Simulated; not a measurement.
InSb at a changed volume — ¹¹⁵In nuclear quadrupole resonance

Cell: an entry of the Crystallography Open Database (COD), relaxed with PBE at fixed cell and then changed (volume scaled by 0.98, ions relaxed).

```
In Sb
1.0
     5.32105    0.00000    0.00000
     0.00000    5.67366    0.00000
     0.00000    0.00000    3.04244
In Sb
2 2
Direct
  0.00000 0.00000 0.16996
  0.50000 0.50000 0.83004
  0.50000 0.00000 0.70706
  0.00000 0.50000 0.29294
```

Sites (sets of like atoms) are named by element and the number of their first atom in this list.

Level of theory: DFT, PBE, plane waves and PAW, scalar-relativistic, 420 eV cutoff, Γ-centred 9×8×15 k-points, Fermi–Dirac smearing 0.05 eV.

¹¹⁵In: I = 9/2, Q = 772.0 mb (year-2017 value). Static lattice, zero field.

Task: The simulated lines lie at 8.12, 8.73, 12.7, 16.8, 17.3 MHz. What are |C_Q|, η and |V_zz| at In?

Result: For I = 9/2 and η = 0 the lines are |C_Q|/24 times 1, 2, 3 and 4; η shifts the lowest up most. At large η the states mix, and weaker lines appear at sums of the main ones; lines under 5 % of the strongest are left out. Here |C_Q| = 105 MHz, η = 0.42 and |V_zz| = 5.64 × 10²¹ V/m². The calculation gives V_zz negative; the lines don't show the sign. The site has 6 Sb at 2.86–3.12 Å, 2 In at 3.04 Å.

The run finds no gap above 0.1 eV (a metal, or nearly one), so the gradients can move by 10 % or more with the k-mesh. Without spin–orbit coupling (the program notes it for In and Sb) the gradients can shift by some per cent, and by up to a factor of two, as the program warns. At this changed cell the PBE pressure is 16 GPa.

The relaxation (2 steps) took 79 s of wall time (76 s of CPU time) and 0.89 GiB at its peak, on 1 thread of Intel Xeon Platinum 8259CL CPU @ 2.50GHz (Skylake/Cascade Lake) (x86_64; 16 cores open to the job, memory cap 3.0 GiB, no GPU), a shared host with a load of 0.5 a core.
